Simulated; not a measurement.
Level of theory: DFT PBE, scalar-relativistic, plane waves, PAW. Settings: cutoff 420 eV, Γ-centred meshes spaced at most about 0.3 Å⁻¹, and about 0.25 Å⁻¹ or finer for metals (2π included), Gaussian smearing. No spin polarisation.

Each guess is relaxed in cell and atoms at zero pressure, on a coarse mesh first where it starts far from rest and then on a converged one. The steps can't lower the symmetry of the start, but it can rise. Energies are static (0 K, no zero-point motion).

Two unrelaxed guesses for Ca2ZrN3:

A.

```
Ca Zr N
1.0
     4.06534    0.00000    0.00000
    -2.03267    3.52069    0.00000
     0.00000    0.00000    7.88481
Ca Zr N
2 1 3
Direct
  0.33333 0.66667 0.59426
  0.66667 0.33333 0.40574
  0.00000 0.00000 0.50000
  0.00000 0.00000 0.00000
  0.33333 0.66667 0.01647
  0.66667 0.33333 0.98353
```

B.

```
Ca Zr N
1.0
     3.81500    0.00000    0.00000
    -1.90750    3.30389    0.00000
     0.00000    0.00000    7.50427
Ca Zr N
2 1 3
Direct
  0.33333 0.66667 0.24282
  0.33333 0.66667 0.75718
  0.66667 0.33333 0.00000
  0.66667 0.33333 0.50000
  0.00000 0.00000 0.00000
  0.00000 0.00000 0.50000
```

Task: Which guess leads to the lower structure, and by how much?

Result: A ends lower, by 1.03 eV/atom. A: P-3m1 at 18.8 Å³/atom → P-3m1 at 14.0 Å³/atom; B: P-6m2 at 15.8 Å³/atom → P-6m2 at 17.3 Å³/atom. Counting N atoms around Ca and Zr (those within 1.25 times the shortest such distance or 1.15 times the sum of covalent radii), the end of A has Ca 6, Zr 6 and the end of B has Ca 6, Zr 3. End of A. Conventional cell: a = 3.352 Å, c = 8.665 Å. Around Ca lie 6 N at 2.44–2.56 Å, 9 Ca at 3.35–3.54 Å and 3 Zr at 3.44 Å; Zr has 6 N at 2.27 Å, 6 Zr at 3.35 Å and 6 Ca at 3.44 Å; N on a site of symmetry -3m has 6 Ca at 2.44 Å; 1 more site not described. End of B. Conventional cell: a = 3.595 Å, c = 9.294 Å. Around Ca lie 6 N at 2.55 Å, 1 Ca at 2.95 Å, 6 Ca at 3.60 Å, 3 Zr at 3.79 Å and 3 N at 3.79 Å; Zr is surrounded by 3 N at 2.08 Å, 6 Zr at 3.60 Å and 6 Ca at 3.79 Å; N on its first site is surrounded by 3 N at 2.08 Å and 6 Ca at 2.55 Å; 2 more sites not described.

Cells without such a test can be saddle points. Shaken at random and relaxed again, the end of B falls into a cell with space group Cm (No. 8), 0.64 eV/atom lower, so it is a saddle point or a shallow minimum. A magnetic state wasn't ruled out in cells without spin, among them P-3m1, P-6m2.
